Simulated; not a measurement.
**Sn5Ge: a single-point run**

Wanted: a converged single-point run for Sn5Ge, and a check of what comes out. The structure is shown as the input types it. The cell is built on a prototype (ordering on diamond) and needn't be the phase found in nature.

Computed with an electronic-structure code (density functional or hybrid calculation with the settings of its input, plane waves (as first typed), unless a step's input says otherwise).

1 further run of the same task is left out (it didn't finish).

## (1) Starting point

It takes space group P3m1 (No. 156, trigonal). Conventional cell: a = 4.552 Å, b = 4.552 Å, c = 11.108 Å, α = 90.00°, β = 90.00°, γ = 120.00°. Ge (site symmetry 3m) has 4 Sn at 2.66 to 2.74 Å as nearest neighbours. Around Sn (site symmetry 3m) lie 4 Sn at 2.81 to 2.84 Å. Sn (site symmetry 3m) has 4 Sn at 2.81 to 2.83 Å as nearest neighbours. Around Sn (site symmetry 3m) lie 3 Ge at 2.74 Å and 1 Sn at 2.84 Å. Sn (site symmetry 3m) has 1 Ge at 2.66 Å and 3 Sn at 2.81 Å as nearest neighbours.

As a file:

```xyz
6
Lattice="4.5519 0.0000 0.0000 -2.2760 3.9421 0.0000 0.0000 0.0000 11.1084" Properties=species:S:1:pos:R:3 pbc="T T T"
Ge    0.0000    0.0000   -0.0099
Sn    2.2760    1.3140    7.4728
Sn    0.0000    2.6280    3.6444
Sn    2.2760    1.3140   10.3178
Sn    0.0000    2.6280    6.4749
Sn    0.0000    0.0000    2.6481
```

## (2) Input and run

The input, input.yaml:

```yaml
crystal:
  lattice:
    - [4.5519137648, 0.0, 0.0]
    - [-2.2759568824, 3.9420729561, 0.0]
    - [0.0, 0.0, 11.108431662]
  atoms:
    - { symbol: Ge, position: [0.0, 0.0, -0.0008948989] }
    - { symbol: Sn, position: [0.6666666667, 0.3333333333, 0.6727183715] }
    - { symbol: Sn, position: [0.3333333333, 0.6666666667, 0.3280768598] }
    - { symbol: Sn, position: [0.6666666667, 0.3333333333, 0.9288297054] }
    - { symbol: Sn, position: [0.3333333333, 0.6666666667, 0.5828803769] }
    - { symbol: Sn, position: [0.0, 0.0, 0.2383895853] }
kpoints:
  mp_grid: { grid: [6, 6, 2] }
hamiltonian:
  xc: pbe
scf:
  occupations: { method: fermi_dirac, width: 0.02 }
  n_extra_bands: 5
  max_iter: 72
output:
  forces: true
  stress: true
  eigenvalues: true
basis:
  ecutwfc: 160
```

Started as:

```console
$ dft run input.yaml --threads 4 --pin off --max-ram 4608MiB --backend cpu --events-out ev --progress --plain --runs-dir out
```

Standard output (excerpt; [...] marks lines left out):

```text
Warning: basis.ecutwfc = 160 eV is below the records' recommended 420 eV, and the density's cutoff is lower with it unless basis.ecutrho_ratio is high enough to keep the records' density cutoff: compare with a run at a higher cutoff
Warning: RAYON_NUM_THREADS=4 ignored (pool sized by the plan → 4); use --threads N
scf.n_extra_bands = 5 over 42 filled bands (N_el = 84.0): the run solves 47 bands
[...]
Pseudopotentials: kind: paw
Pseudopotential: Ge, paw, valence charge 14, recommended cutoff 420 eV (normal), Ge.paw
Pseudopotential: Sn, paw, valence charge 14, recommended cutoff 420 eV (normal), Sn.paw
Functional definition: PBE
[...]
Crystal: 6 atoms, lattice volume = 199.329 Å³
Basis set: ecut = 160 eV, 923 PW (Γ), exchange–correlation on 40×40×96 points (8 copies of the dense FFT grid, shifted against one another)
Bands: 47, of which v1, the nominal top of the filled ones, is band 42 counted from 1 (41 counted from 0)
Symmetry: 6 space group operations
Space group: P3m1 (ITA 156), of the structure as read, at distance tolerance 5.8e-5 Å
k-points: 14 of 72 (time reversal used)
[...]
SCF iter   1: F=—  HF=-34272.869012 eV  |F-HF|=—  |Δ(HF+E_count)|=         —  Δρ=1.56e-1  dr2=2.57e1  ethr=1.77e-3  ⟨swp⟩=6.4  Hψ=2299  notcnv=0
[...]
SCF iter  10: F=-34245.488781 eV  HF=-34245.488781 eV  |F-HF|=2.14e-8  |Δ(HF+E_count)|=   8.49e-8  Δρ=2.21e-6  dr2=2.77e-8  ethr=1.19e-10  ⟨swp⟩=8.9  Hψ=2561  notcnv=0
[...]
SCF converged after 10 iterations
Free energy (F): -34245.488781 eV
[...]
E sigma→0 (E₀):  -34245.487974 eV
Entropy (-TS):   -0.001616 eV (-0.269 meV/atom)
Fermi energy:    7.345362 eV
[...]
--- Forces (eV/Å), atoms counted from 1 ---
  atom   1  Ge    -0.00000000    -0.00000000    -0.13084822
  atom   2  Sn    -0.00000000    -0.00000000    -0.77762965
  atom   3  Sn     0.00000000    -0.00000000     0.29632306
  atom   4  Sn     0.00000000     0.00000000     1.12554135
  atom   5  Sn     0.00000000     0.00000000     0.08036976
  atom   6  Sn    -0.00000000     0.00000000    -0.59361055
[...]
--- Stress (GPa, compression-positive) ---
        0.713193       0.000000      -0.000000
        0.000000       0.713193      -0.000000
       -0.000000      -0.000000       0.488268
  P = ⅓ Tr σ = 0.6382 GPa (6.382 kbar)
--- Band table (eV; the first three rows and the last of 14) ---
[...]
```

It took 2.5 s on 4 threads of Arm Neoverse N1, shared host; peak memory 0.34 GiB.

## (3) A second look at the input

This run ends as converged, with warnings (cutoff below recommended). Its log warns: «basis.ecutwfc = 160 eV is below the records' recommended 420 eV ...»

Look at the input: basis.ecutwfc is 160. The cutoff lies far under what these potentials need. The potentials' recommended cutoff is 420 eV.

The test: delete basis.ecutwfc (the default then holds).

## (4) Second run, to compare

Other changes include scf.max_iter.

Edit input.yaml of step 2 so:

```diff
@@ -19,3 +19,2 @@
   n_extra_bands: 5
-  max_iter: 72
 output:
@@ -24,3 +23 @@
   eigenvalues: true
-basis:
-  ecutwfc: 160
```

Started as:

```console
$ dft run input.yaml --threads 4 --pin off --max-ram 4608MiB --backend cpu --events-out ev --progress --plain --runs-dir out
```

From the output:

```text
[...]
Basis set: ecut = 420 eV, 3883 PW (Γ), exchange–correlation on 64×64×150 points (8 copies of the dense FFT grid, shifted against one another)
[...]
k-points: 14 of 72 (time reversal used)
[...]
SCF iter   1: F=—  HF=-34415.801527 eV  |F-HF|=—  |Δ(HF+E_count)|=         —  Δρ=1.10e-3  dr2=2.36e-2  ethr=1.77e-3  ⟨swp⟩=7.2  Hψ=2868  notcnv=0
preconditioner: auto → LDOS  [insulator: Δε(μ)=0.123 eV  Ē_g=18.924 eV  σ=0.020 eV  W_gap=0.66  n_scr=50 (ndim 8)  ℏωp=24.1 eV  f_vac=0.100  D(μ)=0.95/eV (n_scr^D=2)  ε∞_Penn≈2.6  β→1.0]
SCF iter   2: F=—  HF=-34415.799558 eV  |F-HF|=—  |Δ(HF+E_count)|=   1.97e-3  Δρ=8.55e-4  dr2=1.18e-2  ethr=2.80e-5  ⟨swp⟩=4.1  Hψ=1482  notcnv=0  defer=10
[...]
SCF iter   6: F=—  HF=-34415.797709 eV  |F-HF|=—  |Δ(HF+E_count)|=   9.15e-7  Δρ=6.22e-6  dr2=1.83e-7  ethr=1.19e-10  ⟨swp⟩=11.0  Hψ=3208  notcnv=0
SCF iter   7: F=-34415.797709 eV  HF=-34415.797709 eV  |F-HF|=8.75e-9  |Δ(HF+E_count)|=   3.59e-8  Δρ=1.51e-6  dr2=6.52e-9  ethr=1.19e-10  ⟨swp⟩=5.0  Hψ=2235  notcnv=0
[...]
SCF converged after 7 iterations
Free energy (F): -34415.797709 eV
[...]
E sigma→0 (E₀):  -34415.797081 eV
[...]
Fermi energy:    7.427433 eV
[...]
  P = ⅓ Tr σ = 1.7009 GPa (17.009 kbar)
[...]
```

Run time: 6 s. Hardware: 4 threads of Arm Neoverse N1, shared host; peak memory 0.55 GiB.

```tsv
run	ending	energy change	pressure (GPa)	gap (eV)	force (eV/Å)	cycles	time
first try	converged	+28.38 eV/atom	0.6	0.00	1.13	10	2.5 s
second try	converged	0	1.7	0.00	0.08	7	6 s
```

## (5) Summary of results

```
                           quantity                      value
                          first try   converged, 10 SCF cycles
                 fault in the input         cutoff far too low
                         second try    converged, 7 SCF cycles
energy (zero set by the potentials)             -34415.7977 eV
                           pressure                   1.70 GPa
                    gap on the mesh  none (metal on this mesh)
                      largest force                 0.077 eV/Å
```

What this shows: Both runs converge, but the first lies +28.38 eV/atom from the second; on mending, the pressure goes from 0.6 to 1.7 GPa, the largest force goes from 1.13 to 0.08 eV/Å. The second, on usual settings, is the one to trust of the two, though its own convergence isn't tested here. The largest force in the second run is 0.077 eV/Å, so the atoms are not at their relaxed places.
